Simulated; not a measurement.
All numbers below come from DFT PBE, scalar-relativistic, plane waves, PAW. Settings: cutoff 420 eV, Γ-centred meshes spaced at most about 0.3 Å⁻¹, and about 0.25 Å⁻¹ or finer for metals (2π included), Gaussian smearing. No spin polarisation.

All energies are static (0 K, no zero-point motion).

Compare these two cells of AlGeIr3, each relaxed at this level.

A. Space group Pm-3m (No. 221), cubic, a = 4.497 Å. Al has 6 Ir at 2.25 Å; Ge is surrounded by 12 Ir at 3.18 Å; Ir has 2 Al at 2.25 Å, 4 Ge at 3.18 Å and 8 Ir at 3.18 Å.

B. Space group Pm-3m (No. 221), cubic, a = 4.517 Å. Around Al lie 12 Ir at 3.19 Å; Ge has 6 Ir at 2.26 Å; Ir has 2 Ge at 2.26 Å, 4 Al at 3.19 Å and 8 Ir at 3.19 Å.

**Question.** Which arrangement of the elements on these sites is preferred, and by what margin?

**Answer.** B is lower, by 139 meV/atom. The two share one framework of sites and differ in which element sits where. A has the antiperovskite type, space group Pm-3m (No. 221), 18.2 Å³/atom and no gap on its mesh; B has the antiperovskite type, space group Pm-3m (No. 221), 18.4 Å³/atom and no gap. Counting Al or Ir atoms around Ge (for each partner element, those within 1.25 times its shortest distance or 1.15 times the sum of covalent radii, where it is the nearest in units of that sum or under 1.3; the shortest distance is added where it exceeds 1.18 times the sum of covalent radii), A has Ge 12 from 3.2 Å and B has Ge 6. Even the lower one lies +0.92 eV/atom against the reference forms of the elements (uncorrected), so neither is stable at this level. Both come from invented guesses. The lowest form computed isn't among them: it has space group P-6m2 (No. 187), 16.2 Å³/atom and lies 1.06 eV/atom below the best shown.

These runs have no spin–orbit coupling, which can matter for Ir.
